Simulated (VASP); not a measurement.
# From an unnamed-code input to VASP: InP (strained wurtzite)

Unnamed-code input

```yaml
crystal:
  lattice:
    - [4.1702585897, 0.0, 0.0]
    - [-2.0851292949, 3.611549879, 0.0]
    - [0.0, 0.0, 7.0502260868]
  atoms:
    - { symbol: In, position: [0.3333333333, 0.6666666667, 0.0022634221] }
    - { symbol: In, position: [0.6666666667, 0.3333333333, 0.5022634221] }
    - { symbol: P, position: [0.3333333333, 0.6666666667, 0.3727365779] }
    - { symbol: P, position: [0.6666666667, 0.3333333333, 0.8727365779] }
kpoints:
  mp_grid: { grid: [12, 12, 4] }
  band_path:
    path:
      - [0.0, 0.0, 0.0]
      - [0.5, 0.0, 0.0]
      - [0.3333333333, 0.3333333333, 0.0]
      - [0.0, 0.0, 0.5]
      - [0.5, 0.0, 0.5]
      - [0.3333333333, 0.3333333333, 0.5]
    npoints: 1
hamiltonian:
  xc: pbe
scf:
  occupations: { method: fermi_dirac, width: 0.02 }
  n_extra_bands: 5
output:
  forces: true
  stress: true
  eigenvalues: true
```

Q: Write VASP inputs for this cell and level of theory.

A: 

INCAR

```
LCHARG = .TRUE.
NSW = 0
NELM = 120
GGA = PE
SIGMA = 0.02
PREC = Accurate
ISMEAR = -1
NBANDS = 26
LASPH = .TRUE.
LELF = .TRUE.
IBRION = -1
ISIF = 2
ENCUT = 520
EDIFF = 1E-7
LREAL = .FALSE.
LWAVE = .FALSE.
```

KPOINTS

```
KPOINTS created by Atomic Simulation Environment
0
Gamma
12 12 4
0 0 0
```

KPOINTS_OPT

```
special points
6
Reciprocal
0.0000000000 0.0000000000 0.0000000000 1
0.5000000000 0.0000000000 0.0000000000 1
0.3333333333 0.3333333333 0.0000000000 1
0.0000000000 0.0000000000 0.5000000000 1
0.5000000000 0.0000000000 0.5000000000 1
0.3333333333 0.3333333333 0.5000000000 1
```

POSCAR

```
In P
 1.0000000000000000
     4.1702585896824109    0.0000000000288674    0.0000000000000000
    -2.0851292948662055    3.6115498790007994    0.0000000000000000
     0.0000000000000000    0.0000000000000000    7.0502260868000004
 In  P
   2   2
Cartesian
 -0.0000000000166664  2.4076999193434880  0.0159576374838238
  2.0851292948328721  1.2038499596861780  3.5410706808838248
 -0.0000000000166664  2.4076999193434880  2.6278771450661766
  2.0851292948328721  1.2038499596861780  6.1529901884661777
```

VASP ran with the recommended PBE PAW datasets (36 valence electrons in the cell). Other inputs would serve too.

|  | unnamed code | VASP |
| --- | --- | --- |
| gap between bands v and c | 0.38 eV | 0.38 eV |
| least direct gap | 0.38 eV | 0.38 eV |
| pressure | -0.2 GPa | -0.3 GPa |

The two codes use different PAW datasets and cutoffs. VASP's cell holds 36 valence electrons and the unnamed code's 36. The unnamed code's stress includes a Pulay correction; VASP's doesn't.

The PBE single point behind this (4 atoms in its input) needed 2.2 min (wall time) on one MPI rank of Intel Xeon Platinum 8488C. Command: `mpirun -np 1 vasp_std`. The host was shared with other jobs, which can slow a run.
